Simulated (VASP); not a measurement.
## CsCl (strained rocksalt): one PBE single-point calculation in two programs

```
CELL_PARAMETERS angstrom
0.05761 3.50229 3.50229
3.50229 0.05761 3.50229
3.55990 3.55990 0.00000
ATOMIC_POSITIONS crystal
Cs 0.00000 0.00000 0.00000
Cl 0.50000 0.50000 0.50000
```

The two codes use different PAW datasets and cutoffs. VASP's cell holds 16 valence electrons and the unnamed code's 16. The unnamed code's stress includes a Pulay correction; VASP's doesn't.

Cutoffs: 520 eV in VASP, 420 eV in the unnamed code. k meshes: 6×6×6 and 6×6×6.

```
                              VASP  unnamed
gap between bands v and c  4.90 eV  4.91 eV
         least direct gap  4.92 eV  4.93 eV
                 pressure  0.4 GPa  0.4 GPa
```

Band v is the last that the valence electrons fill when counted band by band, and c is the next. Levels in eV from the top of v, the unnamed code:

```csv
point,v−1,v,c,c+1
Γ,-0.03,-0.02,4.91,6.91
X,-0.01,-0.01,5.50,7.34
K,-0.16,-0.04,6.14,7.96
L,-0.37,-0.34,6.91,7.75
W,-0.04,-0.04,6.86,6.86
```

VASP:

```tsv
point	v−1	v	c	c+1
Γ	-0.03	-0.02	4.90	6.90
X	-0.01	-0.01	5.50	7.33
K	-0.16	-0.04	6.15	7.98
L	-0.38	-0.34	6.90	7.77
W	-0.04	-0.04	6.87	6.87
```
